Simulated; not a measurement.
Zn started on a Si site in α-quartz SiO2, 72 atoms, charge 0

All numbers come from an electronic-structure code (PAW, plane waves, no spin–orbit coupling) at the single k point (¼, ¼, ¼) without its symmetry partners. The atoms were relaxed with PBEsol in a fixed cell; other functionals are single points on those atoms unless said otherwise. The valence top and gap of the host come from its small cell on a dense mesh, with the band extrema sought between the mesh points, lined up by the mean potential, PBEsol gap 5.72 eV, HSE06 gap 7.67 eV.

Cell: a = 9.902 Å, b = 9.902 Å, c = 10.886 Å, α = 90.00°, β = 90.00°, γ = 120.00°.

Nearest atoms after relaxation, from the placed atom (for vacancies from the middle of the vacant sites): O at 1.84 Å, O at 1.84 Å, O at 1.85 Å, O at 1.85 Å, Si at 3.14 Å, Si at 3.14 Å, Si at 3.20 Å, Si at 3.20 Å.

Chemical potentials μ are those of reference phases of the elements at zero temperature by the same functional (the usual solids, diamond for C, grey Sn, and the molecules H2, N2, O2, F2, Cl2, Br2 and S8).

```
functional  E(defect) − E(host) − Σ nμ + q·E_VBM (eV)  monopole (eV)  alignment (eV)  formation energy at E_F = VBM (eV)  moment (μB)             wall time, shared host
    PBEsol                                       9.34           0.00            0.00                                9.34          2.0  11 s on NVIDIA GB300 (relaxation)
```

(1) Estimate the formation energy and moment that HSE06 gives on these atoms.

HSE06 one-electron levels near the gap (the ten most localised at most), from the host's valence top:

```
level (eV)  spin  filling  atoms sharing it  element of the atom with most weight
     -0.24  down     1.00              33.2                                spread
     -0.10  down     1.00              29.4                                spread
     -0.06    up     1.00              31.0                                spread
     -0.01    up     1.00              31.2                                spread
      0.00  down     1.00              26.0                                spread
      0.09  down     1.00              10.3                                     O
      0.31  down     1.00              10.4                                     O
      0.61  down     1.00               7.3                                     O
      1.71  down     0.00               5.8                                     O
      1.75  down     0.00               5.4                                     O
```

PBEsol tends to spread a hole over several anions where a hybrid would trap it on one, and single points on PBEsol atoms lack that distortion.

All elements are taken at their own reference at once; growth conditions shift these energies, within the limits that competing phases set.

One k point and a cell of this size can leave errors of several tenths of an eV in such numbers.

Results:

(1) 10.58 eV at E_F = VBM, moment 2.0 μB.
